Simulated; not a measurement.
Wanted: the native input for a run.

```
Task                : single point
Functional          : PBE
Potentials or basis : built-in PAW
Cutoff              : 420 eV (not typed: the program's choice for these potentials)
k mesh              : 9 × 9 × 8
Occupations         : fermi-dirac, width 0.05 eV
Spin                : no spin polarisation
```

The system is TiAs.

```
Ti As
1.0
     1.82687   -2.42817    0.00000
     1.82687    2.42817    0.00000
     0.00000    0.00000    3.54223
Ti As
1 1
Cartesian
  0.0114 -0.0107 0.0626
  1.7949 0.0224 1.7491
```

The cell was built by a generator and needn't be a form met in nature.

The cell isn't the ideal one: atoms moved at random, drawn with an rms of 0.05 Å.

These files were run (other wordings do the same):

input.yaml

```yaml
crystal:
  lattice:
    - [1.82687, -2.42817, 0.0]
    - [1.82687, 2.42817, 0.0]
    - [0.0, 0.0, 3.54223]
  atoms:
    - { symbol: Ti, position: [0.00534, 0.000927, 0.017678] }
    - { symbol: As, position: [0.48662, 0.495865, 0.493775] }
hamiltonian:
  xc: pbe
  pseudopotentials: { kind: paw }
kpoints:
  mp_grid: { grid: [9, 9, 8] }
scf:
  occupations: { method: fermi_dirac, width: 0.05 }
output:
  forces: true
  stress: true
  eigenvalues: true
```

Potentials or basis: built-in PAW.

Launch:

```console
$ dft run input.yaml --threads 2 --pin off --max-ram 5632MiB --backend cpu --events-out ev --progress --plain --runs-dir out
```

Results of the run:

```
Pressure               : 7.4 GPa
Largest force          : 0.970 eV/Å
Band gap on the k mesh : none (metal or under the smearing width)
```

It took 6.7 s on 2 threads of Arm Neoverse V2, with other jobs on the host, peak memory 0.48 GiB.
